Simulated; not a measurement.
Level of theory: DFT PBE, scalar-relativistic, plane waves, PAW. Settings: cutoff 420 eV, Γ-centred meshes spaced at most about 0.3 Å⁻¹, and about 0.25 Å⁻¹ or finer for metals (2π included), Gaussian smearing. No spin polarisation.

All energies are static (0 K, no zero-point motion).

Two relaxed structures of SnGe2:

A.

```xyz
6
Lattice="4.2921 0.0000 0.0000 -2.1461 3.7171 0.0000 0.0000 0.0000 10.5327" Properties=species:S:1:pos:R:3 pbc="T T T"
Sn    0.0000    0.0000    9.0959
Sn    0.0000    0.0000    1.4368
Ge    0.0000    2.4781    5.6488
Ge    2.1461    1.2390    2.3867
Ge    2.1461    1.2390    4.8839
Ge    0.0000    2.4781    8.1459
```

B.

```xyz
6
Lattice="4.2783 0.0000 0.0000 -2.1391 3.7051 0.0000 0.0000 0.0000 10.6547" Properties=species:S:1:pos:R:3 pbc="T T T"
Sn    0.0000    2.4701    5.9616
Sn    2.1391    1.2350    4.6931
Ge    0.0000    0.0000    9.3996
Ge    0.0000    2.4701    8.6464
Ge    0.0000    0.0000    1.2551
Ge    2.1391    1.2350    2.0083
```

Question: Which placement of the atoms is lower in energy, and by how much?

Answer: A is lower, by 51 meV/atom. The two share one framework of sites and differ in which element sits where. A has Sn and Ge ordered on diamond sites, space group P-3m1 (No. 164), 28.0 Å³/atom and no gap on its mesh; B has Sn and Ge ordered on diamond sites, space group P-3m1 (No. 164), 28.1 Å³/atom and no gap. Counting Ge atoms around Sn (those within 1.25 times the shortest such distance or 1.15 times the sum of covalent radii, 1.27 where that leaves under three), A has Sn 3 and B has Sn 1. Even the lower one lies +0.04 eV/atom against the reference forms of the elements (uncorrected), so neither is stable at this level. In A, around Sn lie 3 Ge at 2.65 Å and 1 Sn at 2.87 Å; around Ge on its first site lie 4 Ge at 2.50–2.59 Å; Ge on its second site has 1 Ge at 2.50 Å and 3 Sn at 2.65 Å. In B, Sn is surrounded by 1 Ge at 2.68 Å and 3 Sn at 2.78 Å; around Ge on its first site lie 4 Ge at 2.51–2.58 Å; Ge on its second site is surrounded by 3 Ge at 2.58 Å and 1 Sn at 2.68 Å. Both come from invented guesses.

The zero gap of P-3m1 at 28.0 Å³/atom, P-3m1 at 28.1 Å³/atom may come from the functional, which often closes small gaps.
